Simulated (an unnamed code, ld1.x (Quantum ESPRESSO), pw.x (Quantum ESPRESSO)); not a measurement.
**From atom to crystal: PAW potential for Zr**

```
Element                 : zirconium (Zr)
Generator               : ld1.x (Quantum ESPRESSO) 7.5
Type                    : PAW
Functional              : PBE
Relativity              : scalar-relativistic
Frozen core             : [Ar] 3d10
Valence charge          : 12
Reference configuration : 4s2 4p6 4d2.5 5s1.5 5p0
Partial waves           : 4s (bound): rcut 1.55, rcutus 1.85 bohr; 5s (bound): rcut 1.55, rcutus 1.85 bohr; 4p (bound): rcut 1.80, rcutus 2.35 bohr; 5p (bound, empty): rcut 1.80, rcutus 2.35 bohr; 4d (bound): rcut 2.35, rcutus 3.15 bohr; 4d channel at 0.4 Ry: rcut 2.35, rcutus 3.15 bohr
Local potential         : all-electron potential smoothed inside 2.60 bohr (lloc = -2)
Core correction         : none
Augmentation charge     : BESSEL, radius 1.55 bohr
```

Atomic tests: cutoffs needed: 18 Ry and 30 Ry (the cutoffs (Ry, on a coarse ladder) from which the occupation-weighted sum of valence levels, in a spherical-Bessel basis at the reference potential, stays within 10 and 1 mRy of its value at 400 Ry); ghost test: no extra level below or beside the all-electron valence levels (s, p, d, f tested) (spherical-Bessel basis up to 400 Ry, 20 bohr box); configuration tests: test run stopped at test 5 of 7 (negative rho).

Crystal test: sc Zr in pw.x 7.5, no spin, 11³ k-points, Fermi–Dirac smearing 0.01 Ry, cutoffs 40/320 Ry. The reference is all-electron LAPW (unnamed code) with the same functional, mesh and smearing; V0 and B0 come from Birch–Murnaghan fits to the pressures at five volumes. Errors are pseudo minus all-electron; Δ is the rms difference of the E(V) curves that follow from these fits, minima aligned, over ±6 % about the mean V0. Mesh and smearing are coarse, so the numbers serve the comparison and aren't converged zero-temperature values; the lattice is a test structure that the element need not adopt.

```tsv
V (Å³/atom)	P all-electron (GPa)	P pseudo (GPa)
23.789	3.03	4.29
24.415	1.13	2.21
25.041	-0.56	0.37
25.667	-2.07	-1.25
26.293	-3.42	-2.71
```

All-electron: a0 = 2.917 Å (V0 = 24.83 Å³/atom), B0 = 65.9 GPa.

Pseudopotential: mean pressure error (GPa): +0.96; a0 (Å): 2.931; a0 error (%): +0.47; B0 error (%): +3.0; Δ (meV/atom): 5.2. The largest radius (3.15 bohr) exceeds half the bond length (2.76 bohr), so the spheres overlap, which is one possible source of error among others. Atomic configuration tests: test run stopped at test 5 of 7 (negative rho).

Question: At the middle volume, how do free energy and pressure move when the wave cutoff is lowered (ecutrho held at 320 Ry)?

Answer:

```tsv
cutoff (Ry)	shift of F (meV/atom)	shift of P (GPa)
18	+336.7	-5.56
24	+44.4	-1.10
32	+10.7	-0.16
```

The run at the middle volume (56 k-points, 13 iterations) took about 17 s on one core of a shared host (Neoverse-V1, 32 threads, 247 GiB, load 15).
